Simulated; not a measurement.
**Choice of functional: CoO**

```
CELL_PARAMETERS angstrom
0.00000 2.24956 2.24956
2.24956 0.00000 2.24956
2.24956 2.24956 0.00000
ATOMIC_POSITIONS crystal
Co 0.00000 0.00000 0.00000
O 0.25000 0.25000 0.25000
```

Atom numbers follow the list: Co1, O2.

The structure comes from a relaxation in the same program, started in the zincblende type, and has space group F-43m. Whether it is a known phase or the ground state wasn't checked.

Semilocal functionals without U often leave such compounds metallic or with too small a gap, and the real magnetic order may differ.

The magnetic state is the one reached from the start moments; no search over orders was made, so it needn't be the ground state.

One fixed cell is solved with several functionals by PAW with the default files, scalar-relativistically. A positive pressure means that the functional wants a larger cell.

The PAW files were made with PBE; their cores are remade for each functional.

The runs use a Γ-centred 13×13×13 k mesh, Fermi–Dirac smearing of 0.05 eV, cutoff 420 eV, spin-polarised from start moments Co1 2 μB.

Cutoffs: PBE 420 eV, LDA 420 eV, PBEsol 420 eV, r²SCAN 500 eV.

Gaps under 0.4 eV may close at points that the mesh misses.

```csv
setting,P (GPa),gap over the k mesh and a high-symmetry path (eV),spin moment on Co1 (μB),"lowest spin-up level at Γ above −25 eV, from the valence-band top or, without a gap, the Fermi level (eV)"
PBE,?,none,2.22,-20.09
LDA,-15.62,none,2.13,-19.86
PBEsol,-7.87,none,2.24,-20.06
r²SCAN,?,0.15,2.43,-21.02
```

Fill in "P (GPa)" for the row "PBE".

0.01.

What belongs in the row "r²SCAN", column "P (GPa)"?

4.31.

Run times: 4 timed runs behind this (inputs of 2 atoms) needed 14 to 32 s of wall time each, on one thread (processor not recorded). The program was a development build.
